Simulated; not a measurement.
# Two states of EuCl2

```yaml
crystal:
  lattice:
    - [3.43066, 3.43066, 0.00000]
    - [-3.43066, 3.43066, 0.00000]
    - [0.00000, 0.00000, 6.86132]
  atoms:
    - { symbol: Eu, position: [0.00000, 0.00000, 0.00000] }
    - { symbol: Eu, position: [0.50000, 0.50000, 0.50000] }
    - { symbol: Cl, position: [0.50000, 0.00000, 0.25000] }
    - { symbol: Cl, position: [0.00000, 0.50000, 0.75000] }
    - { symbol: Cl, position: [0.50000, 0.00000, 0.75000] }
    - { symbol: Cl, position: [0.00000, 0.50000, 0.25000] }
```

Level: PBE; 420 eV; 5×5×4 Γ-centred mesh; fermi-dirac occupations (width 0.0309 eV); the program, fixed geometry.

State A: Eu1 up, Eu2 down (collinear spin). State B: Eu1 up, Eu2 up (collinear spin).

Problem. Compare the two self-consistent states.

Solution. They are level within 1 meV an atom.

```json
{"state": "A", "free energy (meV/atom)": "0.6", "largest moment in a small sphere (μB)": "6.86", "net moment (μB/cell)": "0.00", "gap on mesh (eV)": "1.13", "pressure (GPa)": "2.2", "largest force (eV/Å)": "0.00"}
{"state": "B", "free energy (meV/atom)": "0.0", "largest moment in a small sphere (μB)": "6.86", "net moment (μB/cell)": "14.00", "gap on mesh (eV)": "1.00", "pressure (GPa)": "2.2", "largest force (eV/Å)": "0.00"}
```

Origin: a known structure type with other elements, at an estimated volume, so it need not be a known compound. Caveats: an odd or shifted mesh can miss the band edges, so this level's true gap may be smaller; f shells without a U or exact exchange are poorly placed.

Run times: of two timed runs behind this (inputs of 6 atoms), the shorter took 41 s of wall time and the longer 69 s, on one thread (processor not recorded). The program was a development build.
